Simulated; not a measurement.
**BeSe: from the start to rest**

Wanted: the geometry at rest of BeSe (a known structure type filled with other elements, at an estimated volume), relaxing cell and atoms, and its electronic structure there.

Method: DFT, PBE, no spin polarisation, plane waves, PAW.

### Step 1. The cell

Symmetry: F-43m, No. 216, cubic system. Conventional cell: a = 5.128 Å, b = 5.128 Å, c = 5.128 Å, α = 90.00°, β = 90.00°, γ = 90.00°. Be (site symmetry -43m) has 4 Se at 2.22 Å as nearest neighbours. Around Se (site symmetry -43m) lie 4 Be at 2.22 Å.

Structure file:

```xyz
2
Lattice="0.0000 2.5641 2.5641 2.5641 0.0000 2.5641 2.5641 2.5641 0.0000" Properties=species:S:1:pos:R:3 pbc="T T T"
Be    0.0000    0.0000    0.0000
Se    1.2821    1.2821    1.2821
```

The first density is read from a saved solution for the starting cell.

### Step 2. The relaxation

Contents of input.yaml:

```yaml
crystal:
  lattice:
    - [0.0, 2.564134, 2.564134]
    - [2.564134, 0.0, 2.564134]
    - [2.564134, 2.564134, 0.0]
  atoms:
    - { symbol: Be, position: [0.0, 0.0, 0.0] }
    - { symbol: Se, position: [0.25, 0.25, 0.25] }
  symmetry: { tolerance: 0.0003 }
kpoints:
  mp_grid: { grid: [9, 9, 9], shift: [0, 0, 0] }
magnetization:
  spin_polarized: false
scf:
  occupations: { method: fermi_dirac }
  lower_state_search: "off"
hamiltonian:
  pseudopotentials: { kind: paw }
  xc: pbe
basis:
  ecutwfc: 420
  fft_grid_basis: typed
relax:
  max_steps: 60
  cell: { p_target: 0.0 }
  f_tol: 0.03
output:
  forces: true
  stress: true
  eigenvalues: true
  bader: true
  populations: true
  elf: true
  write_potential: true
  volumetric_format: npy
  dos:
    e_range: [-12, 8]
    de: 0.05
    projected: { site_lists: { Be: [Be], Se: [Se] } }
  write_density: true
checkpoint:
  read: saved_state
```

Run with:

```sh
$ dft run input.yaml --threads 2 --pin off --max-ram 2560MiB --backend cpu --events-out ev --progress --plain --runs-dir out
```

What it wrote:

```text
Warning: checkpoint.read: basis.xc_grid differs: saved 1, current 2 (points along each axis for each point of the dense box; where the key is left out runs that use forces, runs that use the stress, dielectric runs by a finite field, finite-displacement phonons, runs of phonons.displacement_patterns under a GGA or a meta-GGA, phonons by method: dfpt, dielectric runs by the response, runs on support functions, runs on PAW files under a meta-GGA or a hybrid on one, runs at kind: all_electron or under a hybrid on a GGA, runs under a text's formulas of a gradient, and runs on PAW files that evaluate rPW86 or Becke's exchange or LYP's correlation can take a finer level, which can go by the root key accuracy; a number is taken as typed: the saved number, typed, holds this deck to the state's level, where the deck is accepted there); the SCF iterates at this deck's level from the saved density; a trajectory continued from that state goes on on another energy surface; basis.xc_grid: 1, typed and accepted, keeps it on the saved one
Warning: RAYON_NUM_THREADS=2 ignored (pool sized by the plan → 2); use --threads N
Engine: dft, aarch64-unknown-linux-gnu
Pseudopotentials: kind: paw
Pseudopotential: Be, paw, valence charge 2, recommended cutoff 420 eV (normal), Be.paw
Pseudopotential: Se, paw, valence charge 16, recommended cutoff 420 eV (normal), Se.paw
Functional definition: PBE
  parameter kappa = 0.804
  parameter beta = 0.06672455060314922
  exchange = pbe_x(kappa = kappa, mu = beta*pi^2/3)
  correlation = pbe_c(beta = beta)
Crystal: 2 atoms, lattice volume = 33.717 Å³
Basis set: ecut = 420 eV, 645 PW (Γ), exchange–correlation on 50×50×50 points (8 copies of the dense FFT grid, shifted against one another)
Bands: 13, of which v1, the nominal top of the filled ones, is band 9 counted from 1 (8 counted from 0)
Symmetry: 24 space group operations
Space group: F-43m (ITA 216), of the structure as read, at distance tolerance 9.7e-4 Å
k-points: 35 of 729 (time reversal used)
Non-local potential: Be, projectors of the file, l = 0: 2, l = 1: 2, l = 2: 1
Non-local potential: Se, projectors of the file, l = 0: 2, l = 1: 2, l = 2: 3, l = 3: 1
PAW form: soft (Blöchl's): semilocal exchange-correlation on the pseudo side does not see the compensation charge
PAW one-centre angular grid: Be, 110 points (default); XC on 64 Gauss nodes
PAW one-centre angular grid: Se, 590 points (default); XC on 64 Gauss nodes
Initial density: read from a saved state, or passed on in memory by an earlier SCF of this step, an earlier step, the calling program or the single point that the run made first
Initial wavefunctions: pseudopotential atomic-orbital guess
Functional: x = pbe(κ = 0.804, μ = 0.2195149727645171), c = pbe(β = 0.06672455060314922)
iter 1 solved again at ethr=2.48e-7 eV; its pass at ethr=3.10e-3 eV (dr2=4.47e-5 eV) is discarded
SCF iter   1: F=—  HF=-5563.430501 eV  |F-HF|=—  |Δ(HF+E_count)|=         —  Δρ=4.86e-4  dr2=8.75e-5  ethr=2.48e-7  ⟨swp⟩=2.5  Hψ=3788  notcnv=0
eigensolver tolerance schedule calibrated: the retry pair's looser diagonalisation under-reported the residual by θ = 0.49 (0.12/decade); ethr = c·dr2/N_el runs at the constant in force after the calibration composes with the one it found (an armed cap, an earlier calibration), c = 7.0e-2
preconditioner: auto → none  [insulator: Δε(μ)=2.693 eV  Ē_g=12.195 eV  σ=0.100 eV  W_gap=1.00  n_scr=14 (ndim 8)  ℏωp=18.1 eV  f_vac=0.010  D(μ)=0.00/eV (n_scr^D=0)  ε∞_Penn≈3.2]
SCF iter   2: F=—  HF=-5563.430602 eV  |F-HF|=—  |Δ(HF+E_count)|=   1.01e-4  Δρ=2.07e-4  dr2=8.60e-6  ethr=2.48e-7  ⟨swp⟩=2.0  Hψ=595  notcnv=0
SCF iter   3: F=—  HF=-5563.430633 eV  |F-HF|=—  |Δ(HF+E_count)|=   3.11e-5  Δρ=8.31e-5  dr2=1.53e-6  ethr=3.35e-8  ⟨swp⟩=2.2  Hψ=762  notcnv=0
SCF iter   4: F=-5563.430639 eV  HF=-5563.430639 eV  |F-HF|=1.27e-7  |Δ(HF+E_count)|=   6.57e-6  Δρ=1.32e-5  dr2=3.70e-8  ethr=3.90e-10  ⟨swp⟩=6.1  Hψ=2753  notcnv=0
SCF 1 converged in 4 iterations: F = -5563.430639 eV  dr2 = 3.70e-8
relax step   1: F+E_penalty+E_count = -5563.43063933 eV  Δ(F+E_penalty+E_count) = +0.000e0 eV  max|allowed force component| = 1.897e-16 eV/Å  Δτ_max = 0.0000 Å  P = +2.290 GPa  Ω = 33.717 Å³  (4 SCF iters, dr2 threshold 1.00e-7 eV, accepted)
Crystal: 2 atoms, lattice volume = 34.494 Å³
Initial density: handed on by an earlier stage of this run
Initial wavefunctions: those handed on with the density
iter 1 solved again at ethr=7.62e-6 eV; its pass at ethr=3.10e-3 eV (dr2=1.37e-3 eV) is discarded
SCF iter   1: F=—  HF=-5563.437521 eV  |F-HF|=—  |Δ(HF+E_count)|=         —  Δρ=1.56e-3  dr2=1.36e-3  ethr=7.62e-6  ⟨swp⟩=2.0  Hψ=2943  notcnv=0
preconditioner: auto → none  [insulator: Δε(μ)=2.747 eV  Ē_g=12.062 eV  σ=0.100 eV  W_gap=1.00  n_scr=14 (ndim 8)  ℏωp=17.9 eV  f_vac=0.012  D(μ)=0.00/eV (n_scr^D=0)  ε∞_Penn≈3.2]
SCF iter   2: F=—  HF=-5563.437146 eV  |F-HF|=—  |Δ(HF+E_count)|=   3.75e-4  Δρ=5.18e-4  dr2=1.52e-4  ethr=7.55e-6  ⟨swp⟩=1.3  Hψ=481  notcnv=0
SCF iter   3: F=—  HF=-5563.437156 eV  |F-HF|=—  |Δ(HF+E_count)|=   1.02e-5  Δρ=1.15e-4  dr2=4.43e-6  ethr=8.43e-7  ⟨swp⟩=2.0  Hψ=594  notcnv=0
SCF iter   4: F=—  HF=-5563.437157 eV  |F-HF|=—  |Δ(HF+E_count)|=   9.59e-7  Δρ=3.78e-5  dr2=4.56e-7  ethr=2.46e-8  ⟨swp⟩=2.0  Hψ=770  notcnv=0
SCF iter   5: F=-5563.437158 eV  HF=-5563.437158 eV  |F-HF|=5.16e-8  |Δ(HF+E_count)|=   4.07e-7  Δρ=1.17e-5  dr2=3.25e-8  ethr=1.11e-9  ⟨swp⟩=8.6  Hψ=3439  notcnv=0
SCF 2 converged in 5 iterations: F = -5563.437158 eV  dr2 = 3.25e-8
  Residual-converged pass: ⟨swp⟩=1.0  Hψ=595  notcnv=0  max |occ|·‖R‖ = 7.0e-9 eV (tolerance 1.0e-8 eV)  dr2=3.25e-8  dr2_onsite=8.04e-10  max |Δocc| = 4.4e-16
relax step   2: F+E_penalty+E_count = -5563.43715784 eV  Δ(F+E_penalty+E_count) = -6.519e-3 eV  max|allowed force component| = 8.637e-17 eV/Å  Δτ_max = 0.0000 Å  P = +0.458 GPa  Ω = 34.494 Å³  energy of the carried Pulay correction = -6.538e-5 eV  (5 SCF iters, dr2 threshold 2.00e-7 eV, accepted)
Crystal: 2 atoms, lattice volume = 34.694 Å³
iter 1 solved again at ethr=4.87e-7 eV; its pass at ethr=3.10e-3 eV (dr2=8.77e-5 eV) is discarded
SCF iter   1: F=—  HF=-5563.437434 eV  |F-HF|=—  |Δ(HF+E_count)|=         —  Δρ=3.89e-4  dr2=8.56e-5  ethr=4.87e-7  ⟨swp⟩=2.0  Hψ=2813  notcnv=0
preconditioner: auto → none  [insulator: Δε(μ)=2.752 eV  Ē_g=12.021 eV  σ=0.100 eV  W_gap=1.00  n_scr=14 (ndim 8)  ℏωp=17.8 eV  f_vac=0.012  D(μ)=0.00/eV (n_scr^D=0)  ε∞_Penn≈3.2]
SCF iter   2: F=—  HF=-5563.437438 eV  |F-HF|=—  |Δ(HF+E_count)|=   4.71e-6  Δρ=1.29e-4  dr2=9.63e-6  ethr=4.76e-7  ⟨swp⟩=1.3  Hψ=483  notcnv=0
SCF iter   3: F=—  HF=-5563.437438 eV  |F-HF|=—  |Δ(HF+E_count)|=   8.67e-7  Δρ=3.02e-5  dr2=3.05e-7  ethr=5.35e-8  ⟨swp⟩=2.0  Hψ=595  notcnv=0
SCF iter   4: F=-5563.437438 eV  HF=-5563.437438 eV  |F-HF|=2.19e-8  |Δ(HF+E_count)|=   7.54e-8  Δρ=9.83e-6  dr2=3.07e-8  ethr=1.11e-9  ⟨swp⟩=9.1  Hψ=3481  notcnv=0
SCF 3 converged in 4 iterations: F = -5563.437438 eV  dr2 = 3.07e-8
  Residual-converged pass: ⟨swp⟩=1.0  Hψ=595  notcnv=0  max |occ|·‖R‖ = 7.0e-9 eV (tolerance 1.0e-8 eV)  dr2=3.07e-8  dr2_onsite=8.34e-9  max |Δocc| = 6.4e-17
relax step   3: F+E_penalty+E_count = -5563.43743767 eV  Δ(F+E_penalty+E_count) = -2.798e-4 eV  max|allowed force component| = 5.978e-17 eV/Å  Δτ_max = 0.0000 Å  P = +0.018 GPa  Ω = 34.694 Å³  energy of the carried Pulay correction = -8.195e-5 eV  (4 SCF iters, dr2 threshold 2.00e-7 eV, accepted)
Initial wavefunctions: pseudopotential atomic-orbital guess (no wavefunctions were taken with the density)
iter 1 solved again at ethr=5.42e-7 eV; its pass at ethr=3.10e-3 eV (dr2=9.76e-5 eV) is discarded
SCF iter   1: F=—  HF=-5563.433728 eV  |F-HF|=—  |Δ(HF+E_count)|=         —  Δρ=8.00e-4  dr2=5.17e-6  ethr=5.42e-7  ⟨swp⟩=2.1  Hψ=3754  notcnv=0
preconditioner: auto → none  [insulator: Δε(μ)=2.754 eV  Ē_g=12.021 eV  σ=0.100 eV  W_gap=1.00  n_scr=14 (ndim 8)  ℏωp=17.8 eV  f_vac=0.011  D(μ)=0.00/eV (n_scr^D=0)  ε∞_Penn≈3.2]
SCF iter   2: F=—  HF=-5563.436613 eV  |F-HF|=—  |Δ(HF+E_count)|=   2.89e-3  Δρ=4.00e-4  dr2=1.29e-6  ethr=2.87e-8  ⟨swp⟩=2.0  Hψ=574  notcnv=0
SCF iter   3: F=—  HF=-5563.437490 eV  |F-HF|=—  |Δ(HF+E_count)|=   8.76e-4  Δρ=7.27e-5  dr2=9.67e-8  ethr=7.19e-9  ⟨swp⟩=2.0  Hψ=595  notcnv=0
SCF iter   4: F=—  HF=-5563.437518 eV  |F-HF|=—  |Δ(HF+E_count)|=   2.83e-5  Δρ=8.94e-6  dr2=6.98e-9  ethr=5.37e-10  ⟨swp⟩=2.0  Hψ=770  notcnv=0
SCF iter   5: F=—  HF=-5563.437519 eV  |F-HF|=—  |Δ(HF+E_count)|=   3.73e-7  Δρ=1.28e-6  dr2=3.06e-10  ethr=3.88e-11  ⟨swp⟩=2.0  Hψ=770  notcnv=0
SCF iter   6: F=-5563.437519 eV  HF=-5563.437519 eV  |F-HF|=1.73e-11  |Δ(HF+E_count)|=   1.47e-9  Δρ=1.72e-7  dr2=1.76e-11  ethr=1.00e-12  ⟨swp⟩=3.9  Hψ=1976  notcnv=0
SCF 4 converged in 6 iterations: F = -5563.437519 eV  dr2 = 1.76e-11
relax step   4: F+E_penalty+E_count = -5563.43751854 eV  Δ(F+E_penalty+E_count) = -8.087e-5 eV  max|allowed force component| = 5.613e-17 eV/Å  Δτ_max = 0.0000 Å  P = +0.020 GPa  Ω = 34.694 Å³  stress off target by 2.04e-2 GPa  SCF on the basis re-selected at this cell (its energy is not comparable with the rows above)  (6 SCF iters)
basis re-selected at this cell: Δ(F+E_penalty+E_count) = -8.087e-5 eV, ΔP = +0.002 GPa vs the last step (what re-selecting the basis moved, of the pressure what is left beyond the Pulay correction that the steps carried, after the strain that the cell walked since its last selection, with what the two solves' SCF thresholds leave and, on support functions, any second-order correction that the steps lacked; it is no measure of the basis error at this ecutwfc). This SCF's stress stands 2.04e-2 GPa from its target on what of the cell is left free (relax.cell.stress_tol is 5.00e-2 GPa) and its largest allowed force component is 5.61e-17 eV/Å (relax.f_tol is 3.00e-2 eV/Å): within both
SCF converged after 6 iterations
Free energy (F): -5563.437519 eV
Harris-Foulkes:  -5563.437519 eV  (|F-HF|=1.73e-11)
Internal energy: -5563.437518 eV  (E = F + TS)
E sigma→0 (E₀):  -5563.437519 eV
Entropy (-TS):   -0.000000 eV (-0.000 meV/atom)
Fermi energy:    8.111413 eV
--- Per-component energies (eV) ---
  E_band       = -387.064787
  E_kinetic    = 138.764749
  E_local      = -2540.334101  (includes V_loc(G=0)·N_el)
  E_nonlocal   = -591.877487
  E_hartree    = 1253.487160
  E_xc         = -123.938624
  E_vxc        = -118.997931  (∫ρ·V_xc dr)
  E_paw        = -1970.422279  (= ΣΔE_a)
  E_vpaw       = 218.406088  (= ΣTr[D̂ρ^β])
  E_aug_tail   = -0.000539  (compensation charges beyond the density's cutoff)
  E_ewald      = -1729.116398
  E_smearing   = -0.000000  (= −TS)
  E_closure    = -0.000000  (closes the sum)
  Σ components = -5563.437519   (vs F -5563.437519, Δ=0.00e0)
--- Forces (eV/Å), atoms counted from 1 ---
  atom   1  Be     0.00000000    -0.00000000    -0.00000000
  atom   2  Se    -0.00000000    -0.00000000    -0.00000000
  max |Σ_I F_I| component: 1.19e-16 eV/Å
--- Stress (GPa, compression-positive) ---
        0.020437      -0.000000      -0.000000
        0.000000       0.020437       0.000000
        0.000000       0.000000       0.020437
  P = ⅓ Tr σ = 0.0204 GPa (0.204 kbar)
--- Band table (eV; the first three rows and the last of 35) ---
  k-point 0: bands = ["-39.9266", "-39.9266", "-39.9266", "-39.9209", "-39.9209", "-6.9521", "6.7244", "6.7244", "6.7244", "10.9491", "11.7488", "11.7488", "11.7488"]
  k-point 1: bands = ["-39.9265", "-39.9265", "-39.9265", "-39.9209", "-39.9209", "-6.8341", "5.6563", "6.5594", "6.5594", "11.2196", "12.0254", "12.0254", "12.5663"]
  k-point 2: bands = ["-39.9264", "-39.9263", "-39.9263", "-39.9208", "-39.9208", "-6.5058", "3.8301", "6.2079", "6.2079", "11.1775", "12.5346", "12.5346", "14.4707"]
  k-point 34: bands = ["-39.9261", "-39.9258", "-39.9251", "-39.9210", "-39.9205", "-5.2252", "2.2913", "3.0620", "3.8099", "12.5435", "13.4733", "13.9751", "15.6565"]
--- Relaxed structure (3 steps of the walk, 3 accepted, 1 SCFs on fresh bases) ---
  F+E_penalty+E_count = -5563.43751854 eV   max|allowed force component| = 5.613e-17 eV/Å   (the final SCF, on the basis selected at the relaxed cell)
  cell:  # Å, volume = 34.6939 Å³
    - [1.9617182326648018e-33, 2.5886555428796747, 2.5886555428796747]
    - [2.5886555428796747, 1.605042190362111e-33, 2.5886555428796747]
    - [2.5886555428796747, 2.5886555428796747, 3.923436465329604e-33]
  atoms:
    - { symbol: Be, position: [-4.788284619863325e-34, 6.603451338504324e-34, 6.415675471058704e-34] }
    - { symbol: Se, position: [0.25, 0.25, 0.25] }
--- Löwdin populations: 2 sites ---
  site symbol       q [e]
     0     Be      0.6136
     1     Se     17.0580
  spilling = 0.018242 (of n_electrons = 18.000000)
--- Bader charges: 2 sites ---
  site symbol  charge [e]  shift [e]
     0     Be      1.5723     0.0000
     1     Se     -1.5723     0.0000
  estimated error of the sums over rays = 3.4e-4 e
```

It took 15 s on 2 threads of an Arm CPU, shared host; peak memory 0.31 GiB.

The steps of the relaxation:

```csv
step,energy from step 1 (eV/cell),largest force component (eV/Å),pressure (GPa),volume (Å³)
1,0.0000,0.0000,2.29,33.72
2,-0.0065,0.0000,0.46,34.49
3,-0.0068,0.0000,0.02,34.69
4,-0.0069,0.0000,0.02,34.69
```

Step 1 is the start. Step 4 repeats the geometry before on a plane-wave basis chosen anew for that cell, so the energy can jump there without any move; the table keeps such jumps.

| input's cell | before | after | change |
| --- | --- | --- | --- |
| a (Å) | 3.626 | 3.661 | +1.0 % |
| b (Å) | 3.626 | 3.661 | +1.0 % |
| c (Å) | 3.626 | 3.661 | +1.0 % |
| volume (Å³/atom) | 16.86 | 17.35 | +2.9 % |

### Step 3. States by energy

Counts of states in windows (eV from the Fermi level; tetrahedra), total and projected:

```
from    to  total  Be s  Se p
-7.0  -6.0   0.83  0.14  0.66
-6.0  -5.0   0.94  0.14  0.74
-5.0  -4.0   1.14  0.07  1.00
-4.0  -3.0   1.64  0.03  1.48
-3.0  -2.0   1.26  0.01  1.14
-2.0  -1.0   0.19  0.00  0.17
-1.0   0.0   0.00  0.00  0.00
 0.0   1.0   0.00  0.00  0.00
 1.0   2.0   0.06  0.00  0.00
 2.0   3.0   0.43  0.03  0.01
```

On the mesh the valence top lies at -1.39 eV and the conduction bottom at 1.36 eV on this scale.

### Step 4. How the electrons are shared

Gathered by element (positive charge: electrons given up): Löwdin charges also hold the electrons that the projection spills.

| element | atoms | Bader charge (e) | Bader volume (Å³) | Löwdin charge (e) |
| --- | --- | --- | --- | --- |
| Be | 1 | +1.57 | 2.7 | +1.39 |
| Se | 1 | -1.57 | 32.0 | -1.06 |

The Löwdin projection spills 1.8 % of the electrons and depends on the orbitals chosen; where it disagrees with Bader's partition, neither is an observable.

### Step 5. Real-space fields

Maps in the plane spanned by b and c at height 0.250 along a (axes of the input's cell), one cell: b runs left to right (11 points from zero), c bottom to top (11 points), 60° apart. These are the smooth PAW fields, not the true ones near the nuclei.

Valence density. Ten steps from '0' (0.04 e/Å³) to '9' (37.30 e/Å³), finer at the low end (step k begins (100^(k/10) - 1)/99 of the way up):
```
00011111000
00000000000
00000000000
11100000001
12210000001
23421000001
25763100001
25996210001
13797421000
12355321000
01122211000
```

ELF. Values, 11 rows by 11 columns:
```
0.22 0.51 0.69 0.72 0.70 0.69 0.72 0.71 0.57 0.28 0.13
0.29 0.28 0.30 0.37 0.45 0.48 0.46 0.39 0.31 0.28 0.28
0.70 0.62 0.37 0.18 0.12 0.13 0.13 0.12 0.16 0.31 0.57
0.84 0.85 0.76 0.48 0.17 0.05 0.03 0.04 0.12 0.39 0.71
0.82 0.85 0.83 0.75 0.55 0.20 0.04 0.03 0.13 0.46 0.72
0.78 0.77 0.76 0.78 0.72 0.56 0.20 0.05 0.13 0.48 0.69
0.75 0.58 0.36 0.51 0.74 0.72 0.55 0.17 0.12 0.45 0.70
0.79 0.62 0.17 0.11 0.51 0.78 0.75 0.48 0.18 0.37 0.72
0.83 0.80 0.48 0.17 0.36 0.76 0.83 0.76 0.37 0.30 0.69
0.83 0.85 0.80 0.62 0.58 0.77 0.85 0.85 0.62 0.28 0.51
0.61 0.83 0.83 0.79 0.75 0.78 0.82 0.84 0.70 0.29 0.22
```

Atoms within 0.2 Å of the plane, in fractions of b and c: Se at (0.25, 0.25).

### Step 6. What came out

| quantity | value |
| --- | --- |
| moves | 2 |
| energy gained | 3.4 meV/atom |
| largest move | 0.00 Å |
| space group (0.01 Å), before / after | F-43m / F-43m |
| cell | a = 3.661 Å, b = 3.661 Å, c = 3.661 Å, α = 60.00°, β = 60.00°, γ = 60.00° |
| volume | 17.35 Å³/atom (+2.9 %) |
| pressure at the end | 0.02 GPa |
| formation energy (elements from separate runs) | -0.80 eV/atom |
| gap (mesh) | 2.75 eV, indirect |
| least direct gap | 4.22 eV |
| Bader charges | Be +1.57, Se -1.57 e |

The volume grew by 2.9 %, and the atoms end where they began within the cell; the energy fell by 3.4 meV per atom. The run held to 24 symmetry operations, so a lower structure without them is not ruled out. The levels show a gap of 2.75 eV, with the least direct gap at 4.22 eV. Gaps from semilocal functionals tend to lie below the measured ones. Set against separate runs on the elements (Be hcp, Se trigonal (grey) selenium), it forms at -0.80 eV per atom, a bound cell by that test. Be loses most charge (+1.57 e on average) and Se gains most (-1.57 e).
